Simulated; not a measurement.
**CaHfO3: the cell at several levels of theory**

One table from this session's results is given with a row withheld; the runs are named, their logs left out.

The runs shown are made with an electronic-structure code. PAW datasets, plane waves, zero pressure. All values are calculated for a non-magnetic cell, which may be hypothetical.

### Starting point

This is the cell as the run starts from it, not yet at rest; its lengths are not the crystal's.

Space group Pm-3m (No. 221), cubic; a = 4.603 Å in the conventional setting, 19.50 Å³ an atom. Ca has 12 O at 3.25 Å; Hf has 6 O at 2.30 Å; O has 2 Hf at 2.30 Å and 4 Ca at 3.25 Å.

Structure file:

```cif
data_structure
_symmetry_space_group_name_H-M 'P 1'
_symmetry_Int_Tables_number 1
_cell_length_a 4.6029
_cell_length_b 4.6029
_cell_length_c 4.6029
_cell_angle_alpha 90.000
_cell_angle_beta 90.000
_cell_angle_gamma 90.000
_cell_volume 97.52
loop_
_atom_site_label
_atom_site_type_symbol
_atom_site_fract_x
_atom_site_fract_y
_atom_site_fract_z
_atom_site_occupancy
Ca1 Ca 0.00000 0.00000 0.00000 1
Hf1 Hf 0.50000 0.50000 0.50000 1
O1 O 0.50000 0.50000 0.00000 1
O2 O 0.50000 0.00000 0.50000 1
O3 O 0.00000 0.50000 0.50000 1
```

The first run:

Contents of input.yaml:

```yaml
crystal:
  lattice:
    - [4.60287892, 0.0, 0.0]
    - [0.0, 4.60287892, 0.0]
    - [0.0, 0.0, 4.60287892]
  atoms:
    - { symbol: Ca, position: [0.0, 0.0, 0.0] }
    - { symbol: Hf, position: [0.5, 0.5, 0.5] }
    - { symbol: O, position: [0.5, 0.5, 0.0] }
    - { symbol: O, position: [0.5, 0.0, 0.5] }
    - { symbol: O, position: [0.0, 0.5, 0.5] }
kpoints:
  mp_grid: { grid: [6, 6, 6] }
hamiltonian:
  xc: pbe
scf:
  occupations: { method: fermi_dirac, width: 0.02 }
relax:
  f_tol: 0.005
  cell: {}
output:
  write_density: true
  write_potential: true
  elf: true
  volumetric_format: npy
```

Command:

```sh
$ dft run input.yaml --threads 2 --pin off --max-ram 18432MiB --backend cpu --events-out ev --progress --plain --runs-dir out
```

Among the steps run: Relaxation with PBE; r2SCAN: cell and atoms; Relaxation with PBEsol; Relaxing with LDA.

One table of the session follows, with a row left open; its other results are not shown here.

```
 level  a (Å)  volume (Å³/atom)
   PBE  4.114            13.928
r2SCAN      ?                 ?
PBEsol  4.073            13.517
   LDA  4.036            13.149
```

**Question.** Estimate the row for r2SCAN.

**Answer.** a (Å): 4.082; volume (Å³/atom): 13.602. In the column «a (Å)» it lies between PBEsol (4.073) and PBE (4.114).

From the start to the first minimum the volume moved by -28.6 %. The volume runs from LDA (least) to PBE (most), a spread of 5.9 %, or 1.9 % in length if all axes shared it alike.

Wall times with 5 atoms in the input: PBEsol relaxation, 8.9 s; LDA relaxation, 9.4 s; PBE relaxation, 14 s; r2SCAN relaxation, 16 s. They ran on 2 threads (processor not recorded). Each time covers all that its run computed. The program was a development build.
